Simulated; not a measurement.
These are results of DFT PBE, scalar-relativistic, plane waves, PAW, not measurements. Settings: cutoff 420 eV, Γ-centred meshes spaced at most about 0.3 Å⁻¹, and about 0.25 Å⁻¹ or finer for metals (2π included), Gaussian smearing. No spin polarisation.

Each guess is relaxed in cell and atoms at zero pressure, on a coarse mesh first where it starts far from rest and then on a converged one. The steps can't lower the symmetry of the start, but it can rise. Energies are static (0 K, no zero-point motion).

Two unrelaxed guesses for ZnCd2Te3:

A.

```
CELL_PARAMETERS angstrom
4.27685 0.00000 0.00000
-2.13842 3.70386 0.00000
0.00000 0.00000 21.00363
ATOMIC_POSITIONS crystal
Zn 0.33333 0.66667 0.33333
Zn 0.66667 0.33333 0.83333
Cd 0.33333 0.66667 0.00000
Cd 0.33333 0.66667 0.66667
Cd 0.66667 0.33333 0.16667
Cd 0.66667 0.33333 0.50000
Te 0.33333 0.66667 0.12833
Te 0.33333 0.66667 0.46167
Te 0.33333 0.66667 0.79500
Te 0.66667 0.33333 0.29500
Te 0.66667 0.33333 0.62833
Te 0.66667 0.33333 0.96167
```

B.

```
CELL_PARAMETERS angstrom
4.28035 0.00000 0.00000
-2.14017 3.70689 0.00000
0.00000 0.00000 10.48466
ATOMIC_POSITIONS crystal
Zn 0.00000 0.00000 0.00000
Cd 0.33333 0.66667 0.66667
Cd 0.66667 0.33333 0.33333
Te 0.00000 0.00000 0.50000
Te 0.33333 0.66667 0.16667
Te 0.66667 0.33333 0.83333
```

Task: Where do they end, and which end is lower?

Result: A ends lower, by 206 meV/atom. A: P6_3mc at 27.7 Å³/atom → P6_3mc at 34.0 Å³/atom; B: P-3m1 at 27.7 Å³/atom → P-3m1 at 27.1 Å³/atom. Counting Te atoms around Cd and Zn (those within 1.25 times the shortest such distance or 1.15 times the sum of covalent radii, 1.27 where that leaves under three), the end of A has Zn 4, Cd 4 and the end of B has Zn 6, Cd 6. End of A. Conventional cell: a = 4.565 Å, c = 22.606 Å. Zn has 4 Te at 2.69–2.76 Å; Cd on its first site is surrounded by 4 Te at 2.84–2.85 Å; Te on its first site has 4 Cd at 2.84–2.85 Å; 3 more sites not described. End of B. Conventional cell: a = 4.239 Å, c = 10.451 Å. Zn is surrounded by 6 Te at 2.92 Å; Cd is surrounded by 6 Te at 3.04–3.06 Å; around Te on a site of symmetry -3m lie 6 Cd at 3.04 Å; 1 more site not described.

Ends held by symmetry can be saddle points. Neither end is the lowest form computed: that has Zn and Cd ordered on zinc blende sites, space group Cc (No. 9) and lies 16 meV/atom below the better end. Spin–orbit coupling, which can matter for Te, is left out. Some candidate types were left out of the draw beforehand, so a known form may be missing.
